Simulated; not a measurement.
Zn started on a Si site in α-quartz SiO2, 72 atoms, charge 0

The calculation used an electronic-structure code, DFT, PBEsol, PAW, plane waves.

Command:

```sh
dft run in.yaml --threads 8 --pin off --max-ram 118750MiB --runs-dir r --events-out ev --progress --plain --backend cuda --devices 0,
```

The input less its lattice and atoms (starting moments on atoms near the defect: 2 μB in all):

```yaml
crystal:
  symmetry: { detect: false }
kpoints:
  mp_grid: { grid: [1, 1, 1], shift: [0.25, 0.25, 0.25] }
hamiltonian:
  xc: pbesol
magnetization:
  spin_polarized: true
scf:
  occupations: { method: fermi_dirac, width: 0.01 }
relax:
  f_tol: 0.03
  max_steps: 80
  escape_saddle: false
  adjacent_minimum: "off"
output:
  forces: true
  eigenvalues: true
  populations: true
```

Start:

```xyz
72
Lattice="9.9016 0.0000 0.0000 -4.9508 8.5751 0.0000 0.0000 0.0000 10.8859" Properties=species:S:1:pos:R:3 pbc="T T T"
Si    2.3347    0.0100    1.8072
Si    2.3282    0.0191    7.2570
Si   -0.1645    4.2867    1.8040
Si   -0.1533    4.2671    7.2797
Si    2.3459    8.5623    1.8395
Si    2.2996    8.5598    7.2931
Si    4.7813    4.2952    1.8334
Si    4.8310    4.3176    7.2958
Si    8.7164    2.0158    3.6307
Si   -1.1506    2.0082    9.0465
Si   -3.6108    6.3025    3.6606
Si    6.2445    6.2967    9.0956
Si    3.7674    2.0259    3.6234
Si    3.7926    1.9991    9.0981
Si    1.3381    6.2951    3.6233
Si    1.2844    6.3080    9.0720
Si    1.2844    2.2680    0.0234
Si   -1.1456    6.5598   10.8517
Si   -1.1577    6.5938    5.4187
Si    6.2407    2.2442   10.8730
Si    6.2757    2.2928    5.4416
Si    3.8109    6.5729    0.0252
Si    3.7845    6.5805    5.4406
Zn    1.3158    2.2757    5.4381
O     1.3989    1.1217    1.1838
O     1.3512    1.1085    6.6117
O    -1.0919    5.4444    1.1509
O    -1.0836    5.4313    6.5885
O     6.3272    1.1311    1.1621
O     6.3854    1.1329    6.6096
O     3.8629    5.4363    1.1526
O     3.8751    5.4032    6.6124
O     3.3141    0.5896    3.0078
O     3.2509    0.6433    8.4550
O     0.7784    4.8847    2.9392
O     0.7706    4.9031    8.4308
O     8.2210    0.6058    3.0084
O     8.2151    0.5988    8.4561
O     5.7408    4.9024    2.9611
O     5.7667    4.9040    8.4174
O     2.7923    2.5300    4.8151
O     2.7872    2.5105   10.2327
O     0.2923    6.8015    4.7905
O     0.2979    6.7809   10.2339
O     7.6967    2.5070    4.7903
O     7.7429    2.5122   10.2588
O     5.2870    6.8075    4.7888
O     5.2269    6.8117   10.2799
O     0.3022    1.7385    4.2606
O     0.2799    1.7354    9.7395
O    -2.1958    6.0319    4.2647
O    -2.1795    6.0595    9.7343
O     5.2038    1.8167    4.3049
O     5.2176    1.7872    9.7296
O     2.7986    6.0458    4.2596
O     2.7320    6.0705    9.6973
O    -1.0879    3.1360    2.4744
O    -1.1246    3.1482    7.9183
O    -3.5486    7.4247    2.4782
O    -3.5961    7.4054    7.9069
O     3.8451    3.1218    2.4226
O     3.8683    3.1376    7.8870
O     1.3949    7.4452    2.4488
O     1.4013    7.4146    7.8690
O     0.7982    3.6479    0.6591
O     0.8009    3.6933    6.0846
O    -1.6751    7.9550    0.6290
O    -1.6775    7.9705    6.0625
O     5.7586    3.6438    0.6507
O     5.7401    3.6763    6.0715
O     3.2830    7.9292    0.6482
O     3.2644    7.9284    6.1001
```

Steps:

```csv
step,energy less the first (eV),largest force component (eV/Å)
start,0.000,6.094
1,-1.991,2.935
2,-3.277,0.651
3,-3.302,0.611
4,-3.387,0.052
5,-3.388,0.012
```

End:

```xyz
72
Lattice="9.9016 0.0000 0.0000 -4.9508 8.5751 0.0000 0.0000 0.0000 10.8859" Properties=species:S:1:pos:R:3 pbc="T T T"
Si    2.3322    0.0196    1.8313
Si    2.2908    0.0155    7.3158
Si   -0.1747    4.2833    1.8206
Si   -0.2729    4.4013    7.2822
Si    2.2884    8.5308    1.8204
Si    2.3531    8.5641    7.2703
Si    4.8468    4.2669    1.7877
Si    4.8355    4.2200    7.2138
Si   -1.1320    1.9889    3.5734
Si   -1.1437    2.0302    9.0571
Si    6.2407    6.3168    3.6186
Si    6.2505    6.2472    9.0690
Si    3.9473    1.9605    3.6063
Si    3.8014    1.9910    9.0691
Si    1.2370    6.2937    3.6765
Si    1.2780    6.3302    9.1015
Si    1.3336    2.3045    0.0019
Si   -1.1906    6.5603    0.0126
Si   -1.2435    6.6283    5.4793
Si    6.2820    2.2444   10.8768
Si    6.3615    2.2366    5.4100
Si    3.7628    6.5098    0.0015
Si    3.7563    6.5055    5.4445
Zn    1.3639    2.3619    5.4445
O     1.4172    1.1784    1.1685
O     1.2647    1.1936    6.8811
O    -1.1104    5.4343    1.1744
O    -1.2508    5.5818    6.7318
O     6.3167    1.1051    1.1466
O     6.3727    1.1246    6.5904
O     3.8516    5.3732    1.1554
O     3.8736    5.3578    6.5829
O     3.3231    0.5970    2.9880
O     3.2892    0.5671    8.4809
O     0.7112    4.9057    3.0277
O     0.6970    4.9575    8.4641
O     8.1720    0.6035    2.9768
O     8.2587    0.6316    8.4135
O     5.7701    4.9199    2.9465
O     5.7566    4.8582    8.3955
O     3.0998    2.5391    4.8541
O     2.7919    2.5435   10.2188
O     0.2372    6.8237    4.8460
O     0.2765    6.8397   10.2690
O     7.8596    2.4872    4.8308
O     7.7482    2.4887   10.2421
O     5.1939    6.7803    4.7601
O     5.2185    6.7475   10.2198
O     0.4004    1.6891    4.0101
O     0.3178    1.8159    9.7189
O    -2.2129    6.0792    4.3010
O    -2.1934    6.0235    9.7405
O     5.4573    1.7037    4.1598
O     5.2667    1.7547    9.7135
O     2.7025    6.0290    4.3090
O     2.7351    6.0213    9.7312
O    -1.1530    3.1279    2.4069
O    -1.1413    3.1797    7.9031
O    -3.5801    7.4615    2.4723
O    -3.5598    7.3801    7.9136
O     3.9478    3.0759    2.4216
O     3.8963    3.0722    7.8646
O     1.3322    7.4082    2.4926
O     1.3798    7.4593    7.9455
O     0.8107    3.6860    0.6724
O     0.6452    3.9542    6.0304
O    -1.7134    7.9512    0.6483
O    -1.7757    8.0518    6.0568
O     5.7921    3.6537    0.6231
O     5.7906    3.6171    6.0421
O     3.2407    7.8881    0.6716
O     3.2745    7.8889    6.1264
```

Self-consistency was reached.

Time: 11 s of wall time on one NVIDIA GB300 with 8 processor threads, on a host shared with other runs; peak host memory 1.9 GiB.

(1) How much energy did the relaxation gain, and which atom moved most?

The moment started at 2 μB and ended at 2.0 μB; no other spin state is shown. The one k point has no symmetry partners, which can distort the end along one axis.

## Answers

(1) 3.39 eV in 5 steps, from a start with small random displacements; atom 53 (O) moved 0.31 Å, the median atom 0.07 Å (drift of the whole cell removed).
